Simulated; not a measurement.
## F started on a N site in zincblende BN, 64 atoms, charge −1

All numbers come from an electronic-structure code (PAW, plane waves, no spin–orbit coupling) at the single k point (¼, ¼, ¼) without its symmetry partners. The atoms were relaxed with PBEsol in a fixed cell; other functionals are single points on those atoms unless said otherwise. The valence top and gap of the host come from its small cell on a dense mesh, with the band extrema sought between the mesh points, lined up by the mean potential, PBEsol gap 4.30 eV, r²SCAN gap 5.01 eV. The charge correction uses an assumed dielectric constant of 7.1.

Relaxed structure:

```yaml
crystal:
  lattice:
    - [7.21159, 0.00000, 0.00000]
    - [0.00000, 7.21159, 0.00000]
    - [0.00000, 0.00000, 7.21159]
  atoms:
    - { symbol: B, position: [0.99842, 0.99911, 0.99920] }
    - { symbol: B, position: [0.99873, 0.99847, 0.49942] }
    - { symbol: B, position: [0.00088, 0.50023, 0.00165] }
    - { symbol: B, position: [0.99900, 0.49944, 0.49950] }
    - { symbol: B, position: [0.49861, 0.99840, 0.99940] }
    - { symbol: B, position: [0.49862, 0.99866, 0.49936] }
    - { symbol: B, position: [0.49873, 0.49943, 0.99977] }
    - { symbol: B, position: [0.49004, 0.48787, 0.49084] }
    - { symbol: B, position: [0.25007, 0.25060, 0.99981] }
    - { symbol: B, position: [0.24805, 0.24850, 0.50002] }
    - { symbol: B, position: [0.25154, 0.75207, 0.99870] }
    - { symbol: B, position: [0.25088, 0.75070, 0.50011] }
    - { symbol: B, position: [0.75008, 0.24866, 0.00169] }
    - { symbol: B, position: [0.74983, 0.24964, 0.49936] }
    - { symbol: B, position: [0.74984, 0.75097, 0.99908] }
    - { symbol: B, position: [0.78638, 0.78703, 0.46316] }
    - { symbol: B, position: [0.25054, 0.99878, 0.25130] }
    - { symbol: B, position: [0.25102, 0.99815, 0.75205] }
    - { symbol: B, position: [0.24863, 0.49984, 0.24939] }
    - { symbol: B, position: [0.25037, 0.49905, 0.75106] }
    - { symbol: B, position: [0.75126, 0.99821, 0.25170] }
    - { symbol: B, position: [0.75058, 0.99795, 0.75132] }
    - { symbol: B, position: [0.75030, 0.49906, 0.25114] }
    - { symbol: B, position: [0.76901, 0.47800, 0.76977] }
    - { symbol: B, position: [0.99904, 0.25060, 0.25082] }
    - { symbol: B, position: [0.00092, 0.24866, 0.75087] }
    - { symbol: B, position: [0.99802, 0.75202, 0.25222] }
    - { symbol: B, position: [0.99832, 0.75098, 0.75060] }
    - { symbol: B, position: [0.49924, 0.24851, 0.24882] }
    - { symbol: B, position: [0.49859, 0.24963, 0.75060] }
    - { symbol: B, position: [0.49935, 0.75071, 0.25164] }
    - { symbol: B, position: [0.46217, 0.78724, 0.78738] }
    - { symbol: N, position: [0.12488, 0.12495, 0.12565] }
    - { symbol: N, position: [0.12493, 0.12726, 0.62592] }
    - { symbol: N, position: [0.12541, 0.62551, 0.12619] }
    - { symbol: N, position: [0.12501, 0.62519, 0.62587] }
    - { symbol: N, position: [0.62514, 0.12726, 0.12569] }
    - { symbol: N, position: [0.62502, 0.12426, 0.62578] }
    - { symbol: N, position: [0.62511, 0.62519, 0.12575] }
    - { symbol: N, position: [0.37471, 0.37505, 0.12570] }
    - { symbol: N, position: [0.37352, 0.37327, 0.62401] }
    - { symbol: N, position: [0.37517, 0.87499, 0.12827] }
    - { symbol: N, position: [0.37205, 0.87802, 0.62305] }
    - { symbol: N, position: [0.87521, 0.37524, 0.12581] }
    - { symbol: N, position: [0.87610, 0.37381, 0.62587] }
    - { symbol: N, position: [0.87491, 0.87518, 0.12320] }
    - { symbol: N, position: [0.87782, 0.87738, 0.62815] }
    - { symbol: N, position: [0.37459, 0.12521, 0.37536] }
    - { symbol: N, position: [0.37481, 0.12780, 0.87577] }
    - { symbol: N, position: [0.37575, 0.62354, 0.37650] }
    - { symbol: N, position: [0.37241, 0.62222, 0.87856] }
    - { symbol: N, position: [0.87500, 0.12776, 0.37557] }
    - { symbol: N, position: [0.87505, 0.12511, 0.87583] }
    - { symbol: N, position: [0.87780, 0.62230, 0.37317] }
    - { symbol: N, position: [0.87442, 0.62423, 0.87517] }
    - { symbol: N, position: [0.12493, 0.37505, 0.37548] }
    - { symbol: N, position: [0.12504, 0.37524, 0.87599] }
    - { symbol: N, position: [0.12748, 0.87499, 0.37594] }
    - { symbol: N, position: [0.12241, 0.87518, 0.87567] }
    - { symbol: N, position: [0.62323, 0.37331, 0.37432] }
    - { symbol: N, position: [0.62510, 0.37379, 0.87688] }
    - { symbol: N, position: [0.62235, 0.87805, 0.37277] }
    - { symbol: N, position: [0.62747, 0.87735, 0.87853] }
    - { symbol: F, position: [0.61492, 0.59510, 0.61592] }
```

Chemical potentials μ are those of reference phases of the elements at zero temperature by the same functional (the usual solids, diamond for C, grey Sn, and the molecules H2, N2, O2, F2, Cl2, Br2 and S8).

```tsv
functional	E(defect) − E(host) − Σ nμ + q·E_VBM (eV)	monopole (eV)	alignment (eV)	formation energy at E_F = VBM (eV)	moment (μB)	wall time, shared host
PBEsol	11.04	0.40	0.01	11.45	1.0	13 s on NVIDIA H100 (relaxation)
r²SCAN	11.93	0.40	0.02	12.35	1.0	5.2 s on NVIDIA H100
```

Q: How does the monopole term follow by hand for this cubic cell?

A: q²·α·e²/(4πε₀)/(2εL) with the Madelung constant α = 2.837 and e²/4πε₀ = 14.40 eV·Å: 1 × 2.837 × 14.40 / (2 × 7.1 × 7.212) = 0.40 eV.

r²SCAN one-electron levels near the gap (the ten most localised at most), from the host's valence top, not corrected for the charge's images:

```csv
level (eV),spin,filling,atoms sharing it,element of the atom with most weight
3.65,up,1.00,15.0,B
4.55,down,1.00,25.8,spread
4.97,up,1.00,10.1,B
```

The charge may sit partly in a band of the host, at the cell's one k point and not at the band edge; then the formation energy is too high and the charge correction doesn't apply as it stands.

All elements are taken at their own reference at once; growth conditions shift these energies, within the limits that competing phases set.

One k point and a cell of this size can leave errors of several tenths of an eV in such numbers.
